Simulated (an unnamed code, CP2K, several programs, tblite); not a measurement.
Energy against volume for an ordered 4-atom cell of MgCdSe2 on the wurtzite lattice (P3m1), at fixed shape and fractional coordinates, computed by several methods (PBE and r2SCAN, where shown, with plane waves in the unnamed code); the cell shown is that of r2SCAN. With free coordinates or axes held, a curve is too stiff, and on another method's shape its minimum isn't the method's own volume. The symmetry is P3m1 (No. 156, trigonal); conventional cell a = 4.282 Å, c = 6.949 Å, 27.58 Å³ an atom. Mg is surrounded by 4 Se at 2.58–2.59 Å; Cd is surrounded by 4 Se at 2.64–2.66 Å; Se is surrounded by 1 Mg at 2.58 Å and 3 Cd at 2.64 Å; Se is surrounded by 3 Mg at 2.59 Å and 1 Cd at 2.66 Å. No spin polarisation and no zero-point or thermal motion; the cell was built from a prototype and may be hypothetical. Energies count from each curve's lowest point; fits are third-order Birch-Murnaghan.

```cif
data_structure
_symmetry_space_group_name_H-M 'P3m1'
_symmetry_Int_Tables_number 156
_cell_length_a 4.2818
_cell_length_b 4.2818
_cell_length_c 6.9494
_cell_angle_alpha 90.000
_cell_angle_beta 90.000
_cell_angle_gamma 120.000
_cell_volume 110.34
loop_
_atom_site_label
_atom_site_type_symbol
_atom_site_symmetry_multiplicity
_atom_site_Wyckoff_symbol
_atom_site_fract_x
_atom_site_fract_y
_atom_site_fract_z
_atom_site_occupancy
Mg1 Mg 1 b 0.33333 0.66667 0.99577 1
Cd1 Cd 1 c 0.66667 0.33333 0.50229 1
Se1 Se 1 b 0.33333 0.66667 0.36734 1
Se2 Se 1 c 0.66667 0.33333 0.88460 1
```

r2SCAN, on the shape of its own relaxed cell:

| V (Å³/atom) | E (meV/atom) |
| --- | --- |
| 25.929 | 17.37 |
| 26.757 | 4.07 |
| 27.584 | 0.00 |
| 28.412 | 3.80 |
| 29.239 | 14.31 |

V₀ = 27.58 Å³ an atom and B₀ = 51 GPa.

**Question.** PBE/DZVP (CP2K), on the shape of the cell shown, gives
```csv
V (Å³/atom),E (meV/atom)
24.274,138.39
25.929,51.07
27.584,8.83
29.239,0.00
30.894,15.70
```
What equilibrium volume and bulk modulus follow?

**Answer.** V₀ = 28.93 Å³ an atom and B₀ = 44 GPa.

**Question.** GFN2-xTB (tblite), on the shape of the cell shown, as a cluster of 72 atoms at the zone centre, gives

| V (Å³/atom) | E (meV/atom) |
| --- | --- |
| 24.274 | 64.79 |
| 25.929 | 17.92 |
| 27.584 | 0.00 |
| 29.239 | 1.73 |
| 30.894 | 16.86 |

What equilibrium volume and bulk modulus follow?

**Answer.** V₀ = 28.21 Å³ an atom and B₀ = 28 GPa.

**Question.** GFN1-xTB (tblite), on the shape of the cell shown, as a cluster of 72 atoms at the zone centre, gives
```tsv
V (Å³/atom)	E (meV/atom)
24.274	67.44
25.929	16.38
27.584	0.00
29.239	8.41
30.894	34.96
```
This method gives a far smaller gap than DFT in a full basis, or none.
What equilibrium volume and bulk modulus follow?

**Answer.** V₀ = 27.76 Å³ an atom and B₀ = 39 GPa.

PBE/SZV (CP2K), on the shape of the cell shown:

| V (Å³/atom) | E (meV/atom) |
| --- | --- |
| 24.274 | 185.77 |
| 25.929 | 79.13 |
| 27.584 | 21.57 |
| 29.239 | 0.00 |
| 30.894 | 4.59 |

V₀ = 29.71 Å³ an atom and B₀ = 41 GPa.

Spin-orbit coupling is left out.

Wall-clock times, where recorded: r2SCAN single point in the unnamed code (5 runs, 4 atoms), 11 s each on 2 threads. They ran on Arm Neoverse V1. The times give a sense of scale. The hosts were shared, so the times are rough. The unnamed code was a development build.
